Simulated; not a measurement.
# RbCl (rocksalt): gap against strain (uniaxial along [111], other directions held)

Rocksalt RbCl, relaxed with r2SCAN in a plane-wave code, then strained (uniaxial along [111], other directions held; changes of length per length, axes as in the cell below) with the atoms relaxed again within the symmetry that is left. It is cubic, Fm-3m (No. 225); a = 6.612 Å in the conventional setting, 36.13 Å³ an atom. Rb is surrounded by 6 Cl at 3.31 Å; Cl is surrounded by 6 Rb at 3.31 Å. Calculated for a static, non-magnetic cell.

```yaml
crystal:
  lattice:
    - [0.00000, 3.30581, 3.30581]
    - [3.30581, 0.00000, 3.30581]
    - [3.30581, 3.30581, 0.00000]
  atoms:
    - { symbol: Rb, position: [0.00000, 0.00000, 0.00000] }
    - { symbol: Cl, position: [0.50000, 0.50000, 0.50000] }
```

Gaps are the least over each mesh (PBE 6×6×6, r2SCAN 6×6×6, HSE06 4×4×4 when unstrained) and the special points, which keep their unstrained names; stress is the change from the unstrained cell, compression positive.

```tsv
strain (%)	gap, PBE (eV)	gap, r2SCAN (eV)	gap, HSE06 (eV)	edges, HSE06	stress along the strain, r2SCAN (GPa)	energy rise, r2SCAN (meV/atom)
-1.0	4.980	5.579	6.275	Γ	+0.23	0.3
0.0	4.957	5.556	6.250	Γ	0.00	0.0
+1.12	4.916	5.515	6.207	Γ	-0.26	0.3
+1.43	4.905	5.504	6.195	Γ	-0.33	0.5
```

**Question.** Estimate the row for a strain of -3.57 %.

**Answer.**
```tsv
strain (%)	gap, PBE (eV)	gap, r2SCAN (eV)	gap, HSE06 (eV)	edges, HSE06	stress along the strain, r2SCAN (GPa)	energy rise, r2SCAN (meV/atom)
-3.57	5.038	5.639	6.339	Γ	+0.84	3.6
```

Between zero and the nearest strains the slope of the HSE06 gap against strain is -0.025 eV per percent for negative and -0.039 for positive strain.

The meshes of the hybrids are coarse, so their gaps aren't converged to the digits shown.

Wall times with 2 atoms in the input: PBE single point (5 runs), 0.71 to 1.3 s each; r2SCAN single point (5 runs), 1.4 to 2.8 s each; HSE06 single point (5 runs), 9.7 to 18 s each. They ran on 2 to 4 threads of AMD EPYC 7R13 (Zen 3), where recorded. Launch command of the longest: `dft run input.yaml --threads 2 --pin off --max-ram 2211MiB --backend cpu --events-out ev --progress --plain --runs-dir out`. The times give a sense of scale, and aren't a controlled comparison. Some hosts were shared with other jobs. The program was a development build.
